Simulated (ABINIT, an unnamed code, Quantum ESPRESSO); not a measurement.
# PtS: 3 runs at one level of theory

```
Pt S
1.0
     0.00000    2.89541    2.89541
     2.89541    0.00000    2.89541
     2.89541    2.89541    0.00000
Pt S
1 1
Direct
  0.00257 0.99967 0.00152
  0.24238 0.24170 0.26665
```

The cell comes from a database or a generator and needn't be the stable form of this composition.

Atoms were shifted at random by some hundredths of an Å from the given cell, which wasn't relaxed again for these runs.

Alike in all runs: task single point; functional PBE; k mesh 8 × 8 × 8; occupations fermi-dirac, width 0.05 eV; no spin polarisation; no spin-orbit coupling. A missing gap at this level doesn't show that the real crystal is a metal. Pressure is positive in compression and, in plane waves, holds the error of the finite cutoff, which the unnamed code's Pulay term estimates and takes out.

| program and potentials | plane-wave cutoff (eV) | notes | band gap (eV) | pressure (GPa) | energy over the undisturbed cell (meV/atom) |
| --- | --- | --- | --- | --- | --- |
| Quantum ESPRESSO, SSSP 1.3 efficiency PBE | 748 | 11 valence electrons an atom on average | no gap | -13.66 | 0.83 |
| unnamed code, unnamed-code PAW (earlier soft set) | 420 | 12 valence electrons an atom on average; Pulay term of +0.03 GPa included | no gap | -13.52 | 0.82 |
| ABINIT, JTH PAW PBE v2.0 | 544 | 8 valence electrons an atom on average | no gap | -13.45 | 1.20 |

Force on atom 1 (Pt), eV/Å:

```
                   program and potentials      x      y       z
Quantum ESPRESSO, SSSP 1.3 efficiency PBE  0.018  0.013  -0.044
   unnamed, unnamed-code PAW (earlier soft set)  0.018  0.013  -0.043
                 ABINIT, JTH PAW PBE v2.0  0.025  0.019  -0.061
```

None finds a gap. The pressure spans -13.66 (Quantum ESPRESSO, SSSP 1.3 efficiency PBE) to -13.45 GPa (ABINIT, JTH PAW PBE v2.0). The cell lies far from this level's equilibrium.

The functional is the same throughout but for its coding, so the spread measures potentials, basis and numerics; runs on potential files found faulty are left out.

Wall times with 2 atoms in the input: PBE single point in the unnamed code, 15 s on one thread of Intel Xeon at 2.3 GHz. The hosts were shared with other jobs. The unnamed code was a development build. Quantum ESPRESSO was version 7.5.
